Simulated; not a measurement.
AlAs (zincblende type), DFT, PBE, PAW with the program's default frozen-core files, scalar-relativistic, on 1 thread of Intel(R) Xeon(R) 6975P-C (Granite Rapids) (shared host).

Command: `dft run input.yaml --threads 1 --pin off --max-ram 3584MiB --backend cpu --events-out ev --progress --plain --runs-dir out`

```yaml
crystal:
  lattice:
    - [0.0, 2.7284235488, 2.7284235488]
    - [2.7284235488, 0.0, 2.7284235488]
    - [2.7284235488, 2.7284235488, 0.0]
  atoms:
    - { symbol: Al, position: [0.0, 0.0, 0.0] }
    - { symbol: As, position: [0.25, 0.25, 0.25] }
kpoints:
  mp_grid: { grid: [12, 12, 12] }
scf:
  occupations: { method: fermi_dirac, width: 0.08 }
hamiltonian:
  xc: pbe
  pseudopotentials: { kind: paw }
output:
  forces: true
  stress: true
  eigenvalues: true
relax:
  f_tol: 0.005
  max_steps: 40
  cell: { p_target: 6.9, stress_tol: 0.03 }
```

Question: How large is the problem that the program sets up?

Answer: 72 irreducible k-points, 869 plane waves at Γ, 13 bands.

Question: About how long does it take?

Answer: 13 s of wall time for 24 SCF iterations over 4 geometries. Times on shared machines scatter by tens of per cent.
